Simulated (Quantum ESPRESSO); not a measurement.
# SiC (Moissanite 3C): zone-centre phonons, part 2 of 4

Which modes does SiC (Moissanite 3C) have at the zone centre?

Quantum ESPRESSO 7.5; DFT LDA, scalar-relativistic, plane waves, PseudoDojo norm-conserving pseudopotentials.

So far. Step 2 (A first look): A gap of 1.3 eV opens on this mesh, so the crystal is taken as an insulator; the start stands at -4.9 GPa. Step 4 (Self-consistent run for the response): The cell stands at 0.0060 GPa, close enough for phonons.

## 5. Linear response at Γ

At q = 0 one unit cell holds all displacements; symmetry groups them into irreducible representations that are solved one by one. The response to a field gives ε∞ and the Born charges, which polar modes need.

ph.in reads:

```
phonons
 &inputph
    prefix='x',
    outdir='./tmp',
    fildyn='g.dyn',
    tr2_ph=1.0d-18,
    epsil=.true.,
 /
0.000000000000 0.000000000000 0.000000000000
```

Run with:

```sh
OMP_NUM_THREADS=1 mpirun -n 4 ph.x -nk 4 -in ph.in > ph.out
```

Log:

```text
[banners, grids, parts of the stress and lines that vanish by symmetry left out]
[banner, memory and clock lines left out]
Program PHONON v.7.5

     ./tmp/x.save/

     IMPORTANT: XC functional enforced from input :
     Exchange-correlation= PW
                           (   1   4   0   0   0   0   0)
     Any further DFT definition will be discarded
     Please, verify this is what you really want

     G-vector sticks info

     Reading collected, re-writing distributed wavefunctions in ./tmp/

     Number and degeneracy of irreps per q-point
       N         xq(1)         xq(2)         xq(3)   N irreps
       1   0.000000000   0.000000000   0.000000000       2
        3   3

     Calculation of q =    0.0000000   0.0000000   0.0000000

     phonons

     bravais-lattice index     =            2
     lattice parameter (alat)  =       8.1741  a.u.
     unit-cell volume          =     136.5386 (a.u.)^3
     number of atoms/cell      =            2
     number of atomic types    =            2
     kinetic-energy cut-off    =      90.0000  Ry
     charge density cut-off    =     360.0000  Ry
     convergence threshold     =      1.0E-18
     beta                      =       0.7000
     number of iterations used =            4
     Exchange-correlation= PW
                           (   1   4   0   0   0   0   0)

     celldm(1)=    8.17407  celldm(2)=    0.00000  celldm(3)=    0.00000
     celldm(4)=    0.00000  celldm(5)=    0.00000  celldm(6)=    0.00000

     crystal axes: (cart. coord. in units of alat)
               a(1) = ( -0.5000  0.0000  0.5000 )
               a(2) = (  0.0000  0.5000  0.5000 )
               a(3) = ( -0.5000  0.5000  0.0000 )

     reciprocal axes: (cart. coord. in units 2 pi/alat)
               b(1) = ( -1.0000 -1.0000  1.0000 )
               b(2) = (  1.0000  1.0000  1.0000 )
               b(3) = ( -1.0000  1.0000 -1.0000 )

     Atoms inside the unit cell:

     Cartesian axes

     site n.  atom      mass           positions (alat units)
        1  Si     28.0850   tau(    1) = (    0.00000    0.00000    0.00000  )
        2  C      12.0110   tau(    2) = (   -0.25000    0.25000    0.25000  )

     Computing dynamical matrix for
                    q = (   0.0000000   0.0000000   0.0000000 )

     25 Sym.Ops. (with q -> -q+G )

     G cutoff =  609.2840  (  15665 G-vectors)     FFT grid: ( 36, 36, 36)
     number of k points=    72
                       cart. coord. in units 2pi/alat
        k(    1) = (   0.0000000   0.0000000   0.0000000), wk =   0.0011574
        k(    2) = (  -0.0833333   0.0833333  -0.0833333), wk =   0.0092593
        k(    3) = (  -0.1666667   0.1666667  -0.1666667), wk =   0.0092593
        [... further k-points left out ...]

     PseudoPot. # 1 for Si read from file:
     ./pseudo/Si.upf
     Pseudo is Norm-conserving + core correction, Zval =  4.0
     Using radial grid of 1510 points,  6 beta functions with:
                l(1) =   0
                l(2) =   0
                l(3) =   1
                l(4) =   1
                l(5) =   2
                l(6) =   2

     PseudoPot. # 2 for C  read from file:
     ./pseudo/C.upf
     Pseudo is Norm-conserving + core correction, Zval =  4.0
     Using radial grid of 1234 points,  4 beta functions with:
                l(1) =   0
                l(2) =   0
                l(3) =   1
                l(4) =   1

     Mode symmetry, T_d (-43m)  point group:

     Electric field:
     Dielectric constant
     Born effective charges as d Force / d E

     Atomic displacements:
     There are    2 irreducible representations

     Representation     1      3 modes -  To be done

     Representation     2      3 modes -  To be done

     Alpha used in Ewald sum =   2.8000

     Electric Fields Calculation

      iter #   1   av.it.:   6.5
      thresh= 1.000E-02 alpha_mix =  0.700 |ddv_scf|^2 =  3.851E-08

      iter #   2   av.it.:  11.5
      thresh= 1.962E-05 alpha_mix =  0.700 |ddv_scf|^2 =  3.860E-10

      iter #   3   av.it.:  11.7
      thresh= 1.965E-06 alpha_mix =  0.700 |ddv_scf|^2 =  2.036E-11

      iter #   4   av.it.:  11.9
      thresh= 4.512E-07 alpha_mix =  0.700 |ddv_scf|^2 =  1.385E-13

      iter #   5   av.it.:  11.2
      thresh= 3.722E-08 alpha_mix =  0.700 |ddv_scf|^2 =  1.940E-15

      iter #   6   av.it.:  11.0
      thresh= 4.404E-09 alpha_mix =  0.700 |ddv_scf|^2 =  3.079E-17

      iter #   7   av.it.:  11.7
      thresh= 5.549E-10 alpha_mix =  0.700 |ddv_scf|^2 =  8.135E-21

     End of electric fields calculation

          Dielectric constant in cartesian axis

          (       6.878850853      -0.000000000      -0.000000000 )
          (       0.000000000       6.878850853       0.000000000 )
          (      -0.000000000      -0.000000000       6.878850853 )

          Effective charges (d Force / dE) in cartesian axis without acoustic sum rule applied (asr)

           atom    1  Si    Mean Z*:        2.72195
      Ex  (        2.72195       -0.00000       -0.00000 )
      Ey  (       -0.00000        2.72195        0.00000 )
      Ez  (       -0.00000        0.00000        2.72195 )
           atom    2  C     Mean Z*:       -2.72347
      Ex  (       -2.72347       -0.00000       -0.00000 )
      Ey  (       -0.00000       -2.72347       -0.00000 )
      Ez  (       -0.00000       -0.00000       -2.72347 )

          Effective charges Sum: Mean:       -0.00151
             -0.00151       -0.00000       -0.00000
             -0.00000       -0.00151       -0.00000
             -0.00000       -0.00000       -0.00151

          Effective charges (d Force / dE) in cartesian axis with asr applied:
           atom    1  Si    Mean Z*:        2.72271
      E*x (        2.72271        0.00000        0.00000 )
      E*y (        0.00000        2.72271        0.00000 )
      E*z (        0.00000        0.00000        2.72271 )
           atom    2  C     Mean Z*:       -2.72271
      E*x (       -2.72271       -0.00000       -0.00000 )
      E*y (       -0.00000       -2.72271       -0.00000 )
      E*z (       -0.00000       -0.00000       -2.72271 )

     Representation #   1 modes #   1   2   3

     Self-consistent Calculation

      iter #   1   av.it.:   7.2
      thresh= 1.000E-02 alpha_mix =  0.700 |ddv_scf|^2 =  2.144E-07

      iter #   2   av.it.:  11.8
      thresh= 4.630E-05 alpha_mix =  0.700 |ddv_scf|^2 =  2.191E-09

      iter #   3   av.it.:  11.9
      thresh= 4.681E-06 alpha_mix =  0.700 |ddv_scf|^2 =  4.774E-11

      iter #   4   av.it.:  11.9
      thresh= 6.909E-07 alpha_mix =  0.700 |ddv_scf|^2 =  2.475E-13

      iter #   5   av.it.:  11.5
      thresh= 4.975E-08 alpha_mix =  0.700 |ddv_scf|^2 =  4.991E-15

      iter #   6   av.it.:  11.7
      thresh= 7.065E-09 alpha_mix =  0.700 |ddv_scf|^2 =  2.736E-17

      iter #   7   av.it.:  11.6
      thresh= 5.231E-10 alpha_mix =  0.700 |ddv_scf|^2 =  1.737E-19

     End of self-consistent calculation

     Convergence has been achieved

     Representation #   2 modes #   4   5   6

     Self-consistent Calculation

      iter #   1   av.it.:   5.9
      thresh= 1.000E-02 alpha_mix =  0.700 |ddv_scf|^2 =  6.231E-09

      iter #   2   av.it.:  11.8
      thresh= 7.894E-06 alpha_mix =  0.700 |ddv_scf|^2 =  2.878E-10

      iter #   3   av.it.:  11.7
      thresh= 1.696E-06 alpha_mix =  0.700 |ddv_scf|^2 =  1.035E-11

      iter #   4   av.it.:  11.9
      thresh= 3.217E-07 alpha_mix =  0.700 |ddv_scf|^2 =  6.750E-14

      iter #   5   av.it.:  11.9
      thresh= 2.598E-08 alpha_mix =  0.700 |ddv_scf|^2 =  1.743E-15

      iter #   6   av.it.:  12.2
      thresh= 4.174E-09 alpha_mix =  0.700 |ddv_scf|^2 =  5.122E-18

      iter #   7   av.it.:  11.8
      thresh= 2.263E-10 alpha_mix =  0.700 |ddv_scf|^2 =  1.623E-19

     End of self-consistent calculation

     Convergence has been achieved

     Number of q in the star =    1
     List of q in the star:
          1   0.000000000   0.000000000   0.000000000

          Dielectric constant in cartesian axis

          (       6.878850853      -0.000000000      -0.000000000 )
          (       0.000000000       6.878850853       0.000000000 )
          (      -0.000000000      -0.000000000       6.878850853 )

          Effective charges (d Force / dE) in cartesian axis without acoustic sum rule applied (asr)

           atom    1  Si    Mean Z*:        2.72195
      Ex  (        2.72195       -0.00000       -0.00000 )
      Ey  (       -0.00000        2.72195        0.00000 )
      Ez  (       -0.00000        0.00000        2.72195 )
           atom    2  C     Mean Z*:       -2.72347
      Ex  (       -2.72347       -0.00000       -0.00000 )
      Ey  (       -0.00000       -2.72347       -0.00000 )
      Ez  (       -0.00000       -0.00000       -2.72347 )

          Effective charges Sum: Mean:       -0.00151
             -0.00151       -0.00000       -0.00000
             -0.00000       -0.00151       -0.00000
             -0.00000       -0.00000       -0.00151

          Effective charges (d Force / dE) in cartesian axis with asr applied:
           atom    1  Si    Mean Z*:        2.72271
      E*x (        2.72271        0.00000        0.00000 )
      E*y (        0.00000        2.72271        0.00000 )
      E*z (        0.00000        0.00000        2.72271 )
           atom    2  C     Mean Z*:       -2.72271
      E*x (       -2.72271       -0.00000       -0.00000 )
      E*y (       -0.00000       -2.72271       -0.00000 )
      E*z (       -0.00000       -0.00000       -2.72271 )

     Diagonalizing the dynamical matrix

     q = (    0.000000000   0.000000000   0.000000000 )

 **************************************************************************
     freq (    1) =      -0.028392 [THz] =      -0.947067 [cm-1]
     freq (    2) =      -0.028392 [THz] =      -0.947067 [cm-1]
     freq (    3) =      -0.028392 [THz] =      -0.947067 [cm-1]
     freq (    4) =      23.926420 [THz] =     798.099474 [cm-1]
     freq (    5) =      23.926420 [THz] =     798.099474 [cm-1]
     freq (    6) =      23.926420 [THz] =     798.099474 [cm-1]
 **************************************************************************

     Mode symmetry, T_d (-43m)  point group:

     freq (   1-   3) =         -0.9  [cm-1]   --> T_2  G_15 P_4   I+R
     freq (   4-   6) =        798.1  [cm-1]   --> T_2  G_15 P_4   I+R
```

It took 42 s on 4 MPI ranks of Intel Xeon at 2.80GHz (Skylake/Cascade Lake), shared host; 2.8 min of CPU time.

This step gave:

```
miss of the charge sum rule                                       : 0.001520 e
largest acoustic frequency at the zone centre before the sum rule : -0.95 cm⁻¹
highest optical zone-centre mode (no LO-TO term)                  : 798.1 cm⁻¹
lowest optical zone-centre mode                                   : 798.1 cm⁻¹
mean high-frequency dielectric constant                           : 6.879
largest Born charge in size (third of the trace)                  : 2.724 e
```

Born charge (rows field, columns displacement), before the sum rule (e), principal values of the symmetric part by kind of site:

| atom | atoms with these values | low | middle | high | mean |
| --- | --- | --- | --- | --- | --- |
| Si1 | 1 | 2.72 | 2.72 | 2.72 | 2.72 |
| C2 | 1 | -2.72 | -2.72 | -2.72 | -2.72 |

In full for Si1:

```
2.72 0.00 0.00
0.00 2.72 0.00
0.00 0.00 2.72
```

High-frequency dielectric tensor:

```
6.88 0.00 0.00
0.00 6.88 0.00
0.00 0.00 6.88
```

The acoustic modes at Γ come out as far as 0.9 cm⁻¹ from zero, where they should vanish, a small numerical error; the Born charges miss their sum rule by 0.0015 e, which is good.

## 6. Modes with the sum rule

A rigid shift of the crystal must cost nothing, but grids and finite bases break this; the acoustic sum rule is imposed before the matrix is diagonalised again. With Born charges the intensities follow, and the static dielectric tensor.

dynmat.in reads:

```
 &input
    fildyn='g.dyn',
    asr='simple',
    fileig='dynmat.eig',
    lperm=.true.,
 /
```

Run with:

```sh
dynmat.x -in dynmat.in > dynmat.out
```

Log:

```text
[banner, memory and clock lines left out]
Program DYNMAT v.7.5

     Reading Dynamical Matrix from file g.dyn
     ...Force constants read
     ...epsilon and Z* read
     A direction for q was not specified:TO-LO splitting will be absent

     Polarizability (A^3 units)
     multiply by 0.337882 for Clausius-Mossotti correction
         9.465455    0.000000   -0.000000
        -0.000000    9.465455   -0.000000
        -0.000000    0.000000    9.465455

     IR activities are in (D/A)^2/amu units

# mode   [cm-1]    [THz]      IR
    1      0.00    0.0000    0.0000
    2      0.00    0.0000    0.0000
    3      0.00    0.0000    0.0000
    4    798.10   23.9265   20.3291
    5    798.10   23.9265   20.3291
    6    798.10   23.9265   20.3291

Electronic dielectric permittivity tensor (relative, adimensional)
         6.878851    0.000000   -0.000000
        -0.000000    6.878851   -0.000000
        -0.000000    0.000000    6.878851

 ... with zone-center polar mode contributions
        10.243174    0.000000    0.000000
         0.000000   10.243174    0.000000
         0.000000    0.000000   10.243174
```

Elapsed: 0.59 s, on 1 thread.

Read from the output:

| Item | Value |
| --- | --- |
| mean static dielectric constant | 10.24 |

Unit eigenvectors of the mass-weighted matrix after the sum rule; no LO-TO term. Modes at Γ, with each element's share of the kinetic energy:

| mode | frequency (cm⁻¹) | symmetry | Si % | C % |
| --- | --- | --- | --- | --- |
| 1 | 0.0 | acoustic | 70 | 30 |
| 2 | 0.0 | acoustic | 70 | 30 |
| 3 | 0.0 | acoustic | 70 | 30 |
| 4 | 798.1 | T2 | 30 | 70 |
| 5 | 798.1 | T2 | 30 | 70 |
| 6 | 798.1 | T2 | 30 | 70 |

Displacements in mode 4 (798.1 cm⁻¹), the largest set to 1:
```
Si1  0.00 -0.43  0.00
C2   0.00  1.00  0.00
```

Degenerate modes summed, no LO-TO term. Infrared lines, with heights relative to the strongest:

| position (cm⁻¹) | lines merged | label | IR intensity, relative |
| --- | --- | --- | --- |
| 798 | 3 | T2 | 100 |

Static dielectric tensor (ions relaxed, fixed cell):

```
10.24  0.00  0.00
 0.00 10.24  0.00
 0.00  0.00 10.24
```

The rule moves no optical mode by more than 0.1 cm⁻¹.

## 7. Modes along a direction of q (1 0 0)

A longitudinal polar mode sets up a macroscopic field that stiffens it; the term hangs on the direction from which q goes to zero.

dynmat.in reads:

```
 &input
    fildyn='g.dyn',
    asr='simple',
    fileig='dynmat.eig',
    q(1)=1.0,
    q(2)=0.0,
    q(3)=0.0,
 /
```

Run with:

```sh
dynmat.x -in dynmat.in > dynmat.out
```

Log:

```text
[banner, memory and clock lines left out]
Program DYNMAT v.7.5

     Reading Dynamical Matrix from file g.dyn
     ...Force constants read
     ...epsilon and Z* read

     Polarizability (A^3 units)
     multiply by 0.337882 for Clausius-Mossotti correction
         9.465455    0.000000   -0.000000
        -0.000000    9.465455   -0.000000
        -0.000000    0.000000    9.465455

     IR activities are in (D/A)^2/amu units

# mode   [cm-1]    [THz]      IR
    1     -0.00   -0.0000    0.0000
    2      0.00    0.0000    0.0000
    3      0.00    0.0000    0.0000
    4    798.10   23.9265   20.3291
    5    798.10   23.9265   20.3291
    6    973.91   29.1970   20.3291
```

The job ended after 0.57 s (1 thread).

Read from the output:

* highest mode moved by the LO-TO term: 973.9 cm⁻¹

Zone-centre frequencies as printed; negative means imaginary. Modes:

| mode | frequency (cm⁻¹) |
| --- | --- |
| 1 | 0 |
| 2 | 0 |
| 3 | 0 |
| 4 | 798.1 |
| 5 | 798.1 |
| 6 | 973.9 |

The field moves one mode, from 798 to 974 cm⁻¹; the others stay.

## 8. Self-consistent run for the response, volume × 0.94

Bonds stiffen under compression, so frequencies follow the volume; the atoms are not relaxed anew.

scf.in reads:

```
 &control
    calculation='scf',
    prefix='x',
    outdir='./tmp',
    pseudo_dir='./pseudo',
    tprnfor=.true.,
    tstress=.true.,
 /
 &system
    ibrav=2,
    celldm(1)=8.00720814,
    nat=2,
    ntyp=2,
    ecutwfc=90.0,
    occupations='fixed',
    nbnd=6,
 /
 &electrons
    conv_thr=1.0d-12,
    mixing_beta=0.7,
    electron_maxstep=100,
 /
ATOMIC_SPECIES
 Si     28.0850  Si.upf
 C      12.0110  C.upf
ATOMIC_POSITIONS crystal
 Si     0.000000000   0.000000000   0.000000000
 C      0.250000000   0.250000000   0.250000000
K_POINTS automatic
 12 12 12 0 0 0
```

Run with:

```sh
OMP_NUM_THREADS=1 mpirun -n 4 pw.x -nk 4 -in scf.in > scf.out
```

Log:

```text
[banners, grids, parts of the stress and lines that vanish by symmetry left out]
[banner, memory and clock lines left out]
Program PWSCF v.7.5

[...]
kinetic-energy cutoff     =      90.0000  Ry
     charge density cutoff     =     360.0000  Ry
     scf convergence threshold =      1.0E-12
[...]
Exchange-correlation= SLA  PW   NOGX NOGC
                           (   1   4   0   0   0   0   0)
[...]
24 Sym. Ops. (no inversion) found
[...]
number of k points=    72
[...]
c_bands:  1 eigenvalues not converged
     c_bands:  2 eigenvalues not converged
[...]
c_bands:  1 eigenvalues not converged
[...]
End of self-consistent calculation
[...]
highest occupied, lowest unoccupied level (ev):    10.3388   11.5961
!    total energy              =     -20.62961695 Ry
[...]
convergence has been achieved in  16 iterations
[...]
atom    1 type  1   force =     0.00000000    0.00000000    0.00000000
     atom    2 type  2   force =     0.00000000    0.00000000    0.00000000
     Total force =     0.000000     Total SCF correction =     0.000000
[...]
total   stress  (Ry/bohr**3)                   (kbar)     P=      159.01
[...]
XML data file, charge density, pseudopotentials, collected wavefunctions
```

Elapsed: 6.4 s, on 4 MPI ranks.

Numbers from this step:

| Item | Value |
| --- | --- |
| volume per atom | 9.509 Å³ |
| pressure | 15.90 GPa |
| gap on the k-mesh | 1.257 eV |

[end of part 2 of 4]

[Host names and launcher messages were left out of these logs when they were recorded.]

[Logs are printed without paths, hosts, clocks, repeated set-up lines and the standing remarks that a program may print on its own settings, such as how far it seeks lower states.]

[Hosts, paths, dates, database ids (printed as entryN), source tags and the programs' standing remarks are cut or masked in the printed files.]
